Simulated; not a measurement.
## Computed properties of AgF

```xyz
4
Lattice="4.1926 0.0000 0.0000 -2.0963 3.6309 0.0000 0.0000 0.0000 4.9904" Properties=species:S:1:pos:R:3 pbc="T T T"
Ag    0.0000    2.4206   -0.3094
Ag    2.0963    1.2103    2.1858
F     0.0000    2.4206    2.1858
F     2.0963    1.2103    4.6810
```

Atom numbers follow the list: Ag1, Ag2, F3, F4.

The cell was built from the wurtzite type and relaxed in the same program, and has space group P6_3/mmc; it needn't be a known or the stable phase. The relaxation left the symmetry of that type.

Methods: DFT, PBE, all-electron LAPW, scalar-relativistic; DFT, PBE, PAW with the program's default frozen-core files, scalar-relativistic.

For LAPW: a Γ-centred 11×11×6 k mesh, Fermi–Dirac smearing of 0.08 eV, basis error target 0.5 meV/atom, no spin polarisation. PAW takes a cutoff of 420 eV at this cell. The runs share mesh, smearing and spin set-up. Values come from LAPW unless marked.

| Property | Result |
| --- | --- |
| Pressure at this cell | -0.01 GPa |
| Volume per atom | 18.99 Å³ |

Predict this quantity. Bader charges (from the PAW run).

Ag1 +0.72, F3 -0.72 e.

Löwdin charges (with 0.14 e of the cell spilling out of the atomic basis, so their sizes and signs hang on that basis): what does the calculation give?

Ag1 0.71, F3 -0.64 e.

Of two timed runs behind this (inputs of 4 atoms), the shorter needed 37 s of wall time and the longer 88 s, on one thread (processor not recorded). The program was a development build.
